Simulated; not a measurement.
The elements of this relaxed trial crystal are hidden behind letters.

```
lattice vectors (Å)
  -1.9318    1.9418    4.7006
   1.9318   -1.9418    4.7006
   1.9318    1.9418   -4.7006
fractional positions
X 0.5472 0.5472 0.0000
Z 0.2243 0.2243 0.0000
Q 0.6152 0.1152 0.5000
Q 0.1135 0.6135 0.5000
```

All numbers below come from DFT PBE, scalar-relativistic, plane waves, PAW. Cutoff 420 eV, Γ-centred 8×8×8 mesh (4-atom cell), Gaussian smearing of 0.02 eV, no spin polarisation.

- Space group: Imm2 (No. 44)
- Conventional cell: a = 3.864 Å, b = 3.884 Å, c = 9.401 Å
- Volume per atom: 17.63 Å³
- Density: 4.12 g/cm³
- Energy over the elements: −1.830 eV/atom
- Gap on the 8×8×8 mesh of the 4-atom cell: 1.81 eV

Energies are uncorrected and count from the elements' standard states at the same level.

Question: X is an s-block element of period 3, Z is a p-block element of period 5 and Q is a p-block element of period 2. Which elements are they?

Answer: X = Mg, Z = Sn, Q = O, so the formula is MgSnO2. Density times volume gives a mean mass of 4.12 × 17.63/1.6605 = 43.7 u per atom, and this set has 43.8 u. Mg is surrounded by 4 O at 2.03–2.04 Å and 5 Sn at 3.04–3.21 Å; Sn has 4 O at 2.19–2.20 Å and 5 Mg at 3.04–3.21 Å; O on its first site is surrounded by 2 Mg at 2.03 Å and 2 Sn at 2.20 Å; 1 more site not described. Other sets within the hints have nearly the same mass, so mass alone doesn't settle it; this one was computed.

Kohn–Sham gaps at this level usually fall short of measured ones. This cell was reached by moving the atoms of another relaxed cell at random and relaxing again, last within the group found; it had no such test of its own.

Wall times with 4 atoms in the input, where recorded: PBE single point, 3.2 s; PBE cell relaxation (3 runs), 11 to 93 s each. They ran on one thread of Intel Xeon 6975P-C (Granite Rapids). Launch command: `dft run input.yaml --threads 1 --pin off --max-ram 2560MiB --backend cpu --events-out ev --progress --plain --runs-dir out`. The times give a sense of scale, and aren't a controlled comparison. The hosts were shared with other jobs. The program was a development build.
